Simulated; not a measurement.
Theory: DFT PBE, scalar-relativistic, plane waves, PAW. Cutoff 420 eV, Γ-centred meshes of about 0.25 Å⁻¹ or finer for metals and 0.3 Å⁻¹ for insulators (2π included), Gaussian smearing. No spin polarisation.

Structures of Cd2TeSe5, relaxed with PBE:

A.

```cif
data_structure
_symmetry_space_group_name_H-M 'C2/m'
_symmetry_Int_Tables_number 12
_cell_length_a 8.3137
_cell_length_b 5.6949
_cell_length_c 8.3838
_cell_angle_alpha 90.000
_cell_angle_beta 94.504
_cell_angle_gamma 90.000
_cell_volume 395.71
loop_
_atom_site_label
_atom_site_type_symbol
_atom_site_symmetry_multiplicity
_atom_site_Wyckoff_symbol
_atom_site_fract_x
_atom_site_fract_y
_atom_site_fract_z
_atom_site_occupancy
Cd1 Cd 4 i 0.26405 0.00000 0.74622 1
Te1 Te 2 a 0.00000 0.00000 0.00000 1
Se1 Se 2 c 0.00000 0.00000 0.50000 1
Se2 Se 2 b 0.50000 0.00000 0.00000 1
Se3 Se 2 d 0.50000 0.00000 0.50000 1
Se4 Se 4 i 0.22771 0.00000 0.28380 1
```

B.

```cif
data_structure
_symmetry_space_group_name_H-M 'I4/m'
_symmetry_Int_Tables_number 87
_cell_length_a 7.7005
_cell_length_b 7.7005
_cell_length_c 6.9649
_cell_angle_alpha 90.000
_cell_angle_beta 90.000
_cell_angle_gamma 90.000
_cell_volume 413.00
loop_
_atom_site_label
_atom_site_type_symbol
_atom_site_symmetry_multiplicity
_atom_site_Wyckoff_symbol
_atom_site_fract_x
_atom_site_fract_y
_atom_site_fract_z
_atom_site_occupancy
Cd1 Cd 4 d 0.50000 0.00000 0.25000 1
Te1 Te 2 a 0.00000 0.00000 0.00000 1
Se1 Se 8 h 0.68671 0.19685 0.00000 1
Se2 Se 2 b 0.00000 0.00000 0.50000 1
```

With PBE the energies per atom relative to A are: B −40 meV.

Question: What do the differences become with r2SCAN (500 eV) at these PBE geometries?

Answer: The order stays B < A.

```
cell  group  coarse PBE screen (meV/atom, to 10)  PBE, fine mesh (meV/atom)  r2SCAN at the PBE cell (meV/atom)  r2SCAN pressure (GPa)  gap PBE (eV)  gap r2SCAN (eV)
   A   C2/m                                    0                          0                                  0                   -1.4          0.00             0.00
   B   I4/m                                   40                        -40                                -39                   -1.3          0.00             0.00
```

Energies count from A, gaps are read on the mesh, and pressure is positive in compression.

These runs have no spin–orbit coupling, which can matter for Te. With atoms moved at random, B came back. A had no clear such test and can be a saddle point.

Wall times, where recorded: r2SCAN single point (2 runs, 8 atoms), 70 s to 2.2 min each on one thread; PBE cell relaxation (2 runs, 8 atoms), 2.5 to 6.9 min each on one thread; PBE phonon run, 17 min on 3 threads. They ran on Intel Xeon at 2.7 GHz. Launch command of the longest: `dft run input.yaml --threads 3 --pin off --max-ram 7680MiB --backend cpu --events-out ev --progress --plain --runs-dir out`. Each time covers all that its run computed. The hosts were shared with other jobs. The program was a development build.
